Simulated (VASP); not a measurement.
A run of VASP 6.6.1:

The input INCAR:

```
SYSTEM = Co5Si14
PREC     = Accurate       ! precision mode
ENCUT    = 520            ! plane-wave cutoff, eV
EDIFF    = 1E-6           ! SCF threshold, eV
ISMEAR   = 1              ! smearing method
SIGMA    = 0.1            ! smearing width, eV
LREAL    = .FALSE.        ! projectors in reciprocal space
LASPH    = .TRUE.         ! aspherical terms in the spheres
NELM     = 100            ! most SCF steps
ALGO     = Normal         ! electronic algorithm
ISIF     = 2              ! what is computed and relaxed
LWAVE    = .FALSE.        ! write WAVECAR
LCHARG   = .FALSE.        ! write CHGCAR
IBRION   = 2              ! ionic algorithm
NSW      = 40             ! ionic steps
EDIFFG   = -0.01          ! ionic threshold
KPAR     = 2
```

KPOINTS

```
Automatic mesh
0
G
  13 13 1
  0 0 0
```

POSCAR

```
Co5Si14
1.0
    3.8402969286      0.0000000000      0.0000000000
   -1.9201484643      3.3257946983      0.0000000000
    0.0000000000      0.0000000000     33.1560000000
Si Co
14 5
Direct
    0.3333333333      0.6666666667      0.1960429485
    0.6666666667      0.3333333333      0.2195681023
    0.6666666667      0.3333333333      0.2904451683
    0.3333333333      0.6666666667      0.3370129087
    0.0000000000      0.0000000000      0.3835806491
    0.6666666667      0.3333333333      0.4301483894
    0.3333333333      0.6666666667      0.4767161298
    0.0000000000      0.0000000000      0.5232838702
    0.6666666667      0.3333333333      0.5698516106
    0.3333333333      0.6666666667      0.6164193509
    0.0000000000      0.0000000000      0.6629870913
    0.6666666667      0.3333333333      0.7095548317
    0.6666666667      0.3333333333      0.7804318977
    0.0000000000      0.0000000000      0.8039570515
    0.0000000000      0.0000000000      0.3137290385
    0.3333333333      0.6666666667      0.4068645192
    0.6666666667      0.3333333333      0.5000000000
    0.0000000000      0.0000000000      0.5931354808
    0.3333333333      0.6666666667      0.6862709615
```

Potentials or basis: VASP PAW LDA potentials, release 64 (Si, Co).

Run with:

```sh
$ cat potpaw_LDA.64/Si/POTCAR potpaw_LDA.64/Co/POTCAR > POTCAR
$ mpirun -np 2 vasp_std > vasp.out
```

Hardware: 2 MPI ranks on Intel(R) Xeon(R) Platinum 8488C (Sapphire Rapids), with other jobs on the host.

How long does it take, and how much memory?

It took 110 min on 2 MPI ranks on Intel(R) Xeon(R) Platinum 8488C (Sapphire Rapids), with other jobs on the host, peak memory 0.68 GiB a rank. Counts: scf iterations 320, k points 21, ion steps 22.
